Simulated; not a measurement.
These are results of DFT PBE, scalar-relativistic, plane waves, PAW, not measurements. Settings: cutoff 420 eV, Γ-centred meshes spaced at most about 0.3 Å⁻¹, and about 0.25 Å⁻¹ or finer for metals (2π included), Gaussian smearing. Spin is collinear in cells that carry moments; the others ran without spin or lost their moments.

Each guess is relaxed in cell and atoms at zero pressure, on a coarse mesh first where it starts far from rest and then on a converged one. The steps can't lower the symmetry of the start, but it can rise. Energies are static (0 K, no zero-point motion).

Two unrelaxed guesses for TiSn2Te3:

A.

```yaml
crystal:
  lattice:
    - [6.29066, 0.00000, 0.00000]
    - [-3.14533, 5.44787, 0.00000]
    - [0.00000, 0.00000, 5.37670]
  atoms:
    - { symbol: Ti, position: [0.00000, 0.00000, 0.50000] }
    - { symbol: Sn, position: [0.66667, 0.33333, 0.32500] }
    - { symbol: Sn, position: [0.33333, 0.66667, 0.67500] }
    - { symbol: Te, position: [0.50000, 0.00000, 0.00000] }
    - { symbol: Te, position: [0.00000, 0.50000, 0.00000] }
    - { symbol: Te, position: [0.50000, 0.50000, 0.00000] }
```

B.

```yaml
crystal:
  lattice:
    - [4.52932, 0.00000, 0.00000]
    - [0.00000, 4.52932, 0.00000]
    - [0.00000, 0.00000, 8.98122]
  atoms:
    - { symbol: Ti, position: [0.50000, 0.50000, 0.57515] }
    - { symbol: Sn, position: [0.50000, 0.00000, 0.86894] }
    - { symbol: Sn, position: [0.00000, 0.50000, 0.86894] }
    - { symbol: Te, position: [0.50000, 0.50000, 0.12936] }
    - { symbol: Te, position: [0.50000, 0.00000, 0.57878] }
    - { symbol: Te, position: [0.00000, 0.50000, 0.57878] }
```

Question: Where do they end, and which end is lower?

Answer: B ends lower, by 0.62 eV/atom. A: P-3m1 at 30.7 Å³/atom → P6/mmm at 32.1 Å³/atom; B: P4mm at 30.7 Å³/atom → P4mm at 36.9 Å³/atom. Counting Te atoms around Sn and Ti (those within 1.25 times the shortest such distance or 1.15 times the sum of covalent radii; the shortest distance is added where it is long for a bond), the end of A has Ti 12 from 4.2 Å, Sn 6 from 3.4 Å and the end of B has Ti 5, Sn 3. End of A. Conventional cell: a = 6.210 Å, c = 5.768 Å. Around Ti lie 6 Sn at 3.59 Å; Sn is surrounded by 6 Te at 3.40 Å, 3 Ti at 3.59 Å and 3 Sn at 3.59 Å; Te is surrounded by 4 Te at 3.11 Å and 4 Sn at 3.40 Å. End of B. Conventional cell: a = 5.306 Å, c = 7.858 Å. Ti has 5 Te at 2.67 Å; around Sn lie 1 Te at 3.02 Å and 2 Te at 3.24 Å; Te on a site of symmetry 4mm has 1 Ti at 2.67 Å and 4 Sn at 3.24 Å; 1 more site not described.

Ends held by symmetry can be saddle points. Spin–orbit coupling, which can matter for Te, is left out. The magnetic state reached may not be the lowest. Some candidate types were left out of the draw beforehand, so a known form may be missing.
